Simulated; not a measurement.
# MoS₂ under strain: 33S NMR of the central transition

Cell: a structure deposited in the COD, relaxed with PBE at fixed cell and then changed (z compressed by 3 %, ions relaxed).

```yaml
crystal:
  lattice:
    - [1.58150, 0.91308, 5.93963]
    - [-1.58150, 0.91308, 5.93963]
    - [0.00000, -1.82616, 5.93963]
  atoms:
    - { symbol: Mo, position: [0.99998, 0.99998, 0.99998] }
    - { symbol: S, position: [0.24591, 0.24591, 0.24591] }
    - { symbol: S, position: [0.42081, 0.42081, 0.42081] }
```

Sites (sets of like atoms) are named by element and the number of their first atom in this list.

Level of theory: DFT, PBE, plane waves and PAW, scalar-relativistic, collinear spin, 420 eV cutoff, Γ-centred 16×16×16 k-points, Fermi–Dirac smearing 0.02 eV. Start moments as typed (μB): 2 on each Mo, none on the rest.

33S has I = 3/2 and Q = -69.40 mb (Pyykkö 2018); at 35.2 T its Larmor frequency is ν₀ = 115.2 MHz. Only the quadrupole interaction is simulated: positions count from each site's isotropic chemical shift, and shift anisotropy, dipolar and J coupling are left out.

(1) What does the 33S spectrum (static powder) show for each site?

Results:

(1) 

| site | first shell | C_Q (MHz) | η | P_Q (MHz) | δ_QIS (ppm) | breadth (kHz) |
| --- | --- | --- | --- | --- | --- | --- |
| S2 | 3 Mo at 2.40 Å | 8.75 | 0.00 | 8.75 | -144 | 86.6 |
| S3 | 3 Mo at 2.40 Å | 8.26 | 0.00 | 8.26 | -129 | 77.2 |

δ_QIS = −(ν_Q²/30ν₀²)[I(I+1) − 3/4](1 + η²/3) × 10⁶ ppm with ν_Q = 3|C_Q|/[2I(2I−1)]; it falls as 1/B₀² in ppm, and the breadth as 1/B₀ in kHz.

An axis of threefold or higher order runs through S2 and S3, so V_zz lies along it and η is zero.

Without spin–orbit coupling (the program notes it for Mo) the gradients can shift by some per cent, and by up to a factor of two, as the program warns. The start moments die out, and the run ends without spin.

Cost: the run behind this (3 atoms in its input) took 4.3 min of wall time on one thread of Intel Xeon Platinum 8488C (Sapphire Rapids), with a peak memory of 1.2 GiB. Launch command: `dft run input.yaml --threads 1 --pin off --max-ram 3072MiB --backend cpu --events-out ev --progress --plain --runs-dir out`. The host was shared, so the time is rough. The program was a development build.
